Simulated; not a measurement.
**ZnGeAs2 (ordering on zincblende) by several functionals**

All numbers come from an electronic-structure code. Values at 0 K without nuclear motion; no magnetic order is allowed, and the phase may be a hypothetical one.

The cell is an ordered 8-atom cell of ZnGeAs2 on the zincblende lattice (Pmn2_1); cell and atoms were relaxed with r2SCAN. The symmetry is Pmn2_1 (No. 31, orthorhombic); conventional cell a = 4.027 Å, b = 8.006 Å, c = 5.649 Å, 22.77 Å³ an atom. Zn has 4 As at 2.41–2.53 Å; As has 1 Ge at 2.38 Å and 3 Zn at 2.41–2.44 Å; Ge has 4 As at 2.38–2.51 Å; As has 3 Ge at 2.46–2.51 Å and 1 Zn at 2.53 Å.

```cif
data_structure
_symmetry_space_group_name_H-M 'P 1'
_symmetry_Int_Tables_number 1
_cell_length_a 4.0274
_cell_length_b 8.0060
_cell_length_c 5.6490
_cell_angle_alpha 90.000
_cell_angle_beta 90.000
_cell_angle_gamma 90.000
_cell_volume 182.14
loop_
_atom_site_label
_atom_site_type_symbol
_atom_site_fract_x
_atom_site_fract_y
_atom_site_fract_z
_atom_site_occupancy
Zn1 Zn 0.00000 0.61812 0.98040 1
As1 As 0.50000 0.62253 0.74636 1
Zn2 Zn 0.50000 0.38188 0.48040 1
As2 As 0.00000 0.37747 0.24636 1
Ge1 Ge 0.00000 0.12654 0.01896 1
As3 As 0.50000 0.13226 0.75428 1
Ge2 Ge 0.50000 0.87346 0.51896 1
As4 As 0.00000 0.86774 0.25428 1
```

Band edges at fixed r2SCAN geometry:

| level | k mesh | gap (eV) | kind | edges | least direct gap (eV) |
| --- | --- | --- | --- | --- | --- |
| PBE | 6×4×4 | none (overlap 0.27) | – | – | – |
| PBE+SOC | 6×4×4 | none (overlap 0.26) | – | – | – |
| r2SCAN | 6×4×4 | none (overlap 0.08) | – | – | – |
| HSE06 | 4×2×4 | 0.02 | indirect | Y → Γ | 0.06 |

All runs use a smearing of 0.02 eV.
Wave cutoffs: 420 eV, 500 eV (r2SCAN).
Points off the special ones are mesh points or PBE's searched band edges, reused at the other levels.

With HSE06 the valence top lies at Y and the conduction bottom at Γ, 0.02 eV higher; the smallest vertical gap, at Γ, is 0.06 eV. (This is within a few times the smearing of 0.02 eV, so the filling near the edges can be smeared.) PBE+SOC gives no gap: the lowest nominally empty band dips 0.26 eV below the top of the last filled one (its bottom at Γ–Z (0.90 of the way from Γ), the top at Y), so the cell is a metal or semimetal at this level.

The levels disagree on the kind of gap: indirect with HSE06; no gap with PBE, PBE+SOC, r2SCAN.

Only the levels marked +SOC include spin-orbit coupling.

The meshes of the hybrids are coarse, so their gaps aren't converged to the digits shown.

Cost: 6 timed runs behind this (inputs of 8 atoms) needed 25 s to 2.1 min of wall time each (median 69 s), on 2 threads of AMD EPYC 7R13 (Zen 3), plus one NVIDIA H100 GPU for 2 of the runs. Of these: r2SCAN single point, 34 s on 2 threads; PBE band structure, 40 s on 2 threads; HSE06 single point, 99 s on one NVIDIA H100 GPU, with 2 threads; PBE relaxation, 2 min on 2 threads; r2SCAN relaxation, 2.1 min on 2 threads. Launch command of the longest: `dft run input.yaml --threads 2 --pin off --max-ram 20275MiB --backend cpu --events-out ev --progress --plain --runs-dir out`. This isn't a like-for-like benchmark. The hosts were shared with other jobs. The program was a development build.
